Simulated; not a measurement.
# Al$_{2}$InSb$_{3}$ (I-4m2) at 2 levels of theory

One geometry, relaxed with PBE; plane waves with PAW potentials, scalar-relativistic. No spin polarisation. Gaps are the least over mesh and band path; pressure is positive in compression.

```
Al In Sb
1.0
    -2.24537    2.24537    9.55460
     2.24537   -2.24537    9.55460
     2.24537    2.24537   -9.55460
Al In Sb
2 1 3
Direct
  0.66992 0.66992 0.00000
  0.33008 0.33008 0.00000
  0.00000 0.00000 0.00000
  0.59091 0.09091 0.50000
  0.25000 0.75000 0.50000
  0.90909 0.40909 0.50000
```

```tsv
level	cutoff (eV)	k mesh	gap (eV)	pressure (GPa)
PBE	420	12×12×12	0.56	0.0
```

**Question.** What comes out on the same cell with PBEsol?

**Answer.**
```tsv
level	cutoff (eV)	k mesh	gap (eV)	pressure (GPa)
PBEsol	420	12×12×12	0.50	-1.8
```

Spin-orbit coupling matters for the bands of heavy elements and is left out.

It was reached by relaxing an invented guess, and it needn't be the stable form of this composition.

Wall-clock times with 6 atoms in the input, where recorded: PBE cell relaxation, 13 min; PBE single point, 18 min; PBEsol single point, 19 min. They ran on one thread of Intel Xeon at 2.5 GHz (Skylake/Cascade Lake). Each time covers all that its run computed. The hosts were shared, and the program was a development build.
